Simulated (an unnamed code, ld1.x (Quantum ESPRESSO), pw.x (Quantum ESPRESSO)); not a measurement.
## Equation-of-state test of one TM potential (N)

| Property | Result |
| --- | --- |
| Element | N |
| Generator | ld1.x (Quantum ESPRESSO) 7.5 |
| Type | norm-conserving Troullier–Martins (Kleinman–Bylander form) |
| Functional | PBE |
| Relativity | scalar-relativistic |
| Frozen core | [He] |
| Valence charge | 5 |
| Reference configuration | 2s2 2p3 |
| Partial waves | 2s (bound): rc 0.90 bohr; 2p (bound): rc 2.50 bohr; 3d channel at 0.3 Ry: rc 2.60 bohr |
| Local potential | all-electron potential smoothed inside 0.85 bohr (lloc = -1) |
| Core correction | a·sin(br)/r model core inside 0.55 bohr |

Atomic tests: cutoffs needed: 50 Ry and 140 Ry (the cutoffs (Ry, on a coarse ladder) from which the occupation-weighted sum of valence levels, in a spherical-Bessel basis at the reference potential, stays within 10 and 1 mRy of its value at 400 Ry); ghost test: no extra level below or beside the all-electron valence levels (s, p, d, f tested) (spherical-Bessel basis up to 400 Ry, 20 bohr box); configuration tests: 1 of 7 tests not solved or not reliable.

Crystal test: diamond N in pw.x 7.5, no spin, 11³ k-points, Fermi–Dirac smearing 0.01 Ry, cutoffs 170/680 Ry. The reference is all-electron LAPW (unnamed code) with the same functional, mesh and smearing; V0 and B0 come from Birch–Murnaghan fits to the pressures at five volumes. Errors are pseudo minus all-electron; Δ is the rms difference of the E(V) curves that follow from these fits, minima aligned, over ±6 % about the mean V0. Mesh and smearing are coarse, so the numbers serve the comparison and aren't converged zero-temperature values; the lattice is a test structure that the element need not adopt. Spin polarisation is left out.

All-electron: a0 = 4.185 Å (V0 = 9.16 Å³/atom), B0 = 154.7 GPa.

How far does the potential miss the all-electron equation of state?

mean pressure error (GPa): +4.73; a0 (Å): 4.230; a0 error (%): +1.06; B0 error (%): -6.2; Δ (meV/atom): 9.5. The largest radius (2.60 bohr) exceeds half the bond length (1.72 bohr), so the spheres overlap, which is one possible source of error among others. This is a poor potential for the solid. Atomic configuration tests: 1 of 7 tests not solved or not reliable.

```csv
V (Å³/atom),P all-electron (GPa),P pseudo (GPa)
8.751,7.68,12.53
8.982,3.20,8.07
9.212,-0.81,3.97
9.442,-4.42,0.24
9.673,-7.65,-3.15
```

At the middle volume, how do free energy and pressure move when the wave cutoff is lowered (ecutrho kept at four times it)?

```json
{"cutoff (Ry)": "76", "shift of F (meV/atom)": "+60.4", "shift of P (GPa)": "+0.14"}
{"cutoff (Ry)": "102", "shift of F (meV/atom)": "+46.4", "shift of P (GPa)": "-1.28"}
{"cutoff (Ry)": "136", "shift of F (meV/atom)": "+6.5", "shift of P (GPa)": "-0.80"}
```

Input at the middle volume:

```
&control
  calculation='scf', prefix='x', pseudo_dir='./', outdir='./tmp', tstress=.true., disk_io='none'
/
&system
  ibrav=0, nat=2, ntyp=1, ecutwfc=170, ecutrho=680, nbnd=12,
  occupations='smearing', smearing='fd', degauss=0.01
/
&electrons
  conv_thr=1e-09, mixing_beta=0.4, electron_maxstep=70
/
ATOMIC_SPECIES
N 1.0 N.UPF
CELL_PARAMETERS angstrom
  0.00000000 2.09628974 2.09628974
  2.09628974 0.00000000 2.09628974
  2.09628974 2.09628974 0.00000000
ATOMIC_POSITIONS crystal
N 0.0000 0.0000 0.0000
N 0.2500 0.2500 0.2500
K_POINTS automatic
11 11 11 0 0 0
```

```bash
pw.x < N.scf.in > N.scf.out
```

Lines of the output:

```
Message from routine setup:
     using ibrav=0 with symmetry is DISCOURAGED, use correct ibrav instead
     lattice parameter (alat)  =       5.6023  a.u.
     unit-cell volume          =     124.3313 (a.u.)^3
     number of electrons       =        10.00
     number of Kohn-Sham states=           12
     kinetic-energy cutoff     =     170.0000  Ry
     charge density cutoff     =     680.0000  Ry
     scf convergence threshold =      1.0E-09
     Exchange-correlation= PBE
     number of k points=    56  Fermi-Dirac smearing, width (Ry)=  0.0100
     iteration #  1     ecut=   170.00 Ry     beta= 0.40
     total energy              =     -39.29197942 Ry
     estimated scf accuracy    <       0.01180259 Ry
     iteration #  2     ecut=   170.00 Ry     beta= 0.40
     total energy              =     -39.29161135 Ry
     estimated scf accuracy    <       0.00315385 Ry
     iteration #  3     ecut=   170.00 Ry     beta= 0.40
     total energy              =     -39.29179089 Ry
     estimated scf accuracy    <       0.00007940 Ry
     iteration #  4     ecut=   170.00 Ry     beta= 0.40
     total energy              =     -39.29180432 Ry
     estimated scf accuracy    <       0.00000009 Ry
     iteration #  5     ecut=   170.00 Ry     beta= 0.40
     total energy              =     -39.29180637 Ry
     estimated scf accuracy    <       0.00000003 Ry
     iteration #  6     ecut=   170.00 Ry     beta= 0.40
     total energy              =     -39.29180638 Ry
     estimated scf accuracy    <          4.6E-09 Ry
     iteration #  7     ecut=   170.00 Ry     beta= 0.40
     the Fermi energy is     6.9588 ev
!    total energy              =     -39.29180638 Ry
     estimated scf accuracy    <          3.0E-10 Ry
     smearing contrib. (-TS)   =      -0.00389969 Ry
     The total energy is F=E-TS. E is the sum of the following terms:
     one-electron contribution =      -0.88157703 Ry
     hartree contribution      =       5.97100056 Ry
     xc contribution           =     -10.38190117 Ry
     ewald contribution        =     -33.99542905 Ry
     convergence has been achieved in   7 iterations
          total   stress  (Ry/bohr**3)                   (kbar)     P=       39.70
     Message from routine punch:
     Nothing written, as per user request (disk_io='none')
```

The run at the middle volume (56 k-points, 7 iterations) took about 40 s on one core of a shared host (Neoverse-V1, 32 threads, 247 GiB, load 17).
